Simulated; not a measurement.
**Notes on BaGeHBr**

```
CELL_PARAMETERS angstrom
2.32777 4.03182 0.00000
-2.32778 4.03182 0.00000
0.00000 0.00000 5.60553
ATOMIC_POSITIONS crystal
Br 0.66670 0.66660 0.55060
Ba 0.00000 0.00000 0.00000
Ge 0.33330 0.33340 0.44630
H 0.66670 0.66660 0.88300
```

The numbers come from plane-wave PAW DFT: r2SCAN, no spin polarisation, 500 eV, 6×6×5 Γ-centred k points, cold occupations (width 0.0186 eV). Nothing was relaxed.

**Electronic structure.** It is a metal, with about 0.94 states/eV a cell as the mean within 0.25 eV of the Fermi level, mostly Ge p (35 %), H s (29 %) and Br p (16 %).
**Formation energy.** 0.07 eV an atom against the elements' usual phases (free molecules for gases, crystals otherwise, with no correction for O₂ or N₂), so at this geometry it isn't bound against them. Relaxing would lower it.
**Forces.** The largest is on H4: 2.88 eV/Å, components (0.00, 0.00, 2.88). It makes 180° with the line to a nearest neighbour, Br1 at 1.86 Å, pointing away from it.
**Charges.** Bader charges in e: Ba +1.35, Ge -0.23, H -0.58, Br -0.54. In the mean Ba gives up most and H takes most.
**Stress.** The pressure is 2.5 GPa (compression positive), so with the atoms held at these fractions the cell would first expand; the forces are large, so a full relaxation may end otherwise. The principal stresses -0.3, -0.3, 8.2 GPa differ, so its shape would change too.

Origin: a known structure type with other elements, at an estimated volume, so it need not be a known compound. Caveats: atoms or cell far from equilibrium.

Run time: the run behind this (4 atoms in its input) took 42 s (wall time) on one thread (processor not recorded). The program was a development build.
